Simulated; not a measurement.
**Ge started on a Ga site and Ge started on a Ga site, 5.44 Å apart on the ideal sites in zincblende GaP, 64 atoms, charge 0**

All numbers come from an electronic-structure code (PAW, plane waves, no spin–orbit coupling) at the single k point (¼, ¼, ¼) without its symmetry partners. The atoms were relaxed with PBEsol in a fixed cell; other functionals are single points on those atoms unless said otherwise. The valence top and gap of the host come from its small cell on a dense mesh, with the band extrema sought between the mesh points, lined up by the mean potential, PBEsol gap 1.45 eV, HSE06 gap 2.24 eV.

Cell: a = 10.877 Å, b = 10.877 Å, c = 10.877 Å, α = 90.00°, β = 90.00°, γ = 90.00°.

Nearest atoms after relaxation, from the placed atom (for vacancies from the middle of the vacant sites): P at 2.42 Å, P at 2.42 Å, P at 2.42 Å, P at 2.49 Å, Ga at 3.56 Å, Ga at 3.56 Å, Ga at 3.56 Å.

Chemical potentials μ are those of reference phases of the elements at zero temperature by the same functional (the usual solids, diamond for C, grey Sn, and the molecules H2, N2, O2, F2, Cl2, Br2 and S8).

| functional | E(defect) − E(host) − Σ nμ + q·E_VBM (eV) | monopole (eV) | alignment (eV) | formation energy at E_F = VBM (eV) | moment (μB) | wall time, shared host |
| --- | --- | --- | --- | --- | --- | --- |
| PBEsol | 3.24 | 0.00 | 0.00 | 3.24 | 0 (no spin) | 45 s on NVIDIA H100 (relaxation) |

**Question.** Estimate the formation energy and moment that HSE06 gives on these atoms.

**Answer.** 4.13 eV at E_F = VBM, moment 0 (no spin).

HSE06 one-electron levels near the gap (the ten most localised at most), from the host's valence top:

```tsv
level (eV)	spin	filling	atoms sharing it	element of the atom with most weight
1.69	both	2.00	13.6	Ge
2.29	both	0.00	23.8	spread
2.52	both	0.00	57.3	spread
2.52	both	0.00	57.6	spread
```

The charge may sit partly in a band of the host, at the cell's one k point and not at the band edge; then the formation energy is too high and the charge correction doesn't apply as it stands.

The runs had no spin polarisation though PBEsol leaves holes or close levels at the Fermi level; a state of higher spin may be lower.

All elements are taken at their own reference at once; growth conditions shift these energies, within the limits that competing phases set.

One k point and a cell of this size can leave errors of several tenths of an eV in such numbers.
